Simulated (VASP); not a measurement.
## Ge: single point with PBE

Crystal: Ge.

```
Ge
1.0
     1.64356    0.94891    2.13373
    -1.64356    0.94891    2.13373
     0.00000   -1.89782    2.13373
Ge
1
Direct
  0.00000 0.00000 0.00000
```

The cell was built by a generator and needn't be a form met in nature.

```
Program                : VASP 6.6.1
Task                   : single point
Functional             : PBE
Potentials or basis    : VASP PAW PBE potentials, release 64 (Ge_d)
Cutoff                 : 520 eV
k mesh                 : 6 × 6 × 6
Occupations            : gaussian, width 0.1 eV
Spin                   : no spin polarisation
Dipole correction      : no
Further INCAR settings : ALGO = Normal; EDIFF = 1e-06; NBANDS = 13
```

```json
{"Pressure": "-0.2 GPa", "Band gap on the k mesh": "none (metal or under the smearing width)"}
```

Levels at points of the mesh, in eV from the Fermi level:
```
           k point  band 4  band 5  band 6  band 7  band 8  band 9  band 10  band 11
(0.00, 0.00, 0.00)  -24.48  -24.48  -12.60    7.20    7.20    9.27    11.82    11.82
(0.50, 0.00, 0.00)  -24.49  -24.43   -8.37   -5.28    7.17    8.09    11.78    12.65
(0.50, 0.50, 0.00)  -24.45  -24.41   -5.40   -3.81    0.66    4.82     5.61     9.46
(0.50, 0.50, 0.50)  -24.42  -24.42   -4.85   -3.99    4.01    4.01     8.53    10.29
```

Wall time 4.7 s on 1 thread of Intel(R) Xeon(R) Platinum 8488C (Sapphire Rapids), on a shared host, peak memory 0.13 GiB.

Caveat: the k mesh is coarse (spacing up to 0.40 Å⁻¹), so the values aren't converged.
